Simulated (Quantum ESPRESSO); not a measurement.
Ni2C, a slab with vacuum:

```
Ni C
1.0
     2.49200    0.00000    0.00000
    -1.24600    2.15814    0.00000
     0.00000    0.00000   21.30200
Ni C
4 2
Direct
  0.00000 0.00000 0.30514
  0.33333 0.66667 0.40062
  0.66667 0.33333 0.49610
  0.00000 0.00000 0.59159
  0.00000 0.00000 0.69486
  0.33333 0.66667 0.69486
```

The cell was built by a generator and needn't be a form met in nature.

Base run:

* Program: Quantum ESPRESSO 7.5
* Functional: vdW-DF-cx
* Potentials or basis: SSSP 1.3 efficiency PBE
* Cutoff: 748 eV
* Density cutoff: 5987 eV
* k mesh: 10 × 10 × 1
* Occupations: cold, width 0.15 eV
* Spin: collinear spin, ferromagnetic start
* Starting moments: [1.0, 1.0, 1.0, 1.0, 0.0, 0.0] μB

Its results: band gap on the k mesh none (metal or under the smearing width); net moment 2.79 μB per cell; site moments Ni +0.78, +0.79, +0.75, +0.62; C -0.01, +0.02 μB; largest force 0.495 eV/Å.

The run is repeated on the same cell with these changes: functional from vdW-DF-cx to LDA; potentials or basis from SSSP 1.3 efficiency PBE to PseudoDojo 0.4.1 SR LDA standard; cutoff from 748 eV to 1333 eV; density cutoff from 5987 eV to 5333 eV. What comes out?

Band gap on the k mesh none (metal or under the smearing width); net moment 2.60 μB per cell; site moments Ni +0.70, +0.74, +0.71, +0.57; C -0.01, +0.01 μB; largest force 0.742 eV/Å.

Caveats: the potentials were made for another functional, which shifts forces and pressure (some runs).

Wall time of the runs with 6 atoms in the input: LDA single point, 5.8 min; vdW-DF-cx single point, 9.9 min. They ran on one thread of Intel Xeon 6975P-C (Granite Rapids). Launch command: `OMP_NUM_THREADS=1 pw.x -in pw.in > pw.out`. Each time covers all that its run computed. The hosts were shared with other jobs.
